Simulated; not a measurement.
## What DFT gives for CaSe

```yaml
crystal:
  lattice:
    - [-6.14890, -0.10562, -0.10381]
    - [0.10381, -0.05188, 6.08719]
    - [3.23197, 6.01235, 3.04362]
  atoms:
    - { symbol: Ca, position: [0.02467, 0.98562, 0.02099] }
    - { symbol: Ca, position: [0.52858, 0.47933, 0.02057] }
    - { symbol: Ca, position: [0.75008, 0.75454, 0.51398] }
    - { symbol: Ca, position: [0.22816, 0.28998, 0.47494] }
    - { symbol: Se, position: [0.75235, 0.25676, 0.47446] }
    - { symbol: Se, position: [0.25775, 0.74407, 0.51570] }
    - { symbol: Se, position: [0.98934, 0.48732, 0.02032] }
    - { symbol: Se, position: [0.53574, 0.00724, 0.02704] }
```

Method: revPBE, no spin polarisation; PAW, plane waves to 420 eV, 4×4×3 (shifted by 0, 0.5, 0.5 steps) mesh, fermi-dirac occupations (width 0.1 eV), atoms fixed.

Q: Is there a gap, and of what kind?

A: The gap on the k mesh is 2.47 eV; the mesh may miss the band edges, so the true gap of this level can be smaller.

Q: Which atom feels the largest force, and which way?

A: The largest is on Se5: 1.45 eV/Å, components (0.40, 1.36, 0.34). It makes 160° with the line to a nearest neighbour, Ca2 at 2.72 Å, pointing away from it.

Q: Is it stable against the elements?

A: -1.89 eV an atom against the elements' usual phases (free molecules for gases, crystals otherwise, with no correction for O₂ or N₂), so it is bound against them; other compounds may still compete. Relaxing would lower it.

Q: Is the cell too large or too small?

A: The pressure is 0.3 GPa (compression positive), so with the atoms held at these fractions the cell is close to zero pressure; the forces are large, so a full relaxation may end otherwise. The principal stresses -1.6, 0.0, 2.6 GPa differ, so its shape would change too.

Q: What do density and ELF say about some of the short contacts?

A: Ca–Se at 2.72 Å: least valence density 0.25 e/Å³ and ELF 0.16 there, a closed-shell (ionic or weak) contact. These are pseudo-fields; inside the PAW spheres they differ from the all-electron ones.

Origin: a strained cell with displaced atoms, so it need not be a known compound. Caveats: an odd or shifted mesh can miss the band edges, so this level's true gap may be smaller; forces of this functional can be a tenth off on these datasets.

The run behind this (8 atoms in its input) took 47 s of wall time on 2 threads (processor not recorded). The program was a development build.
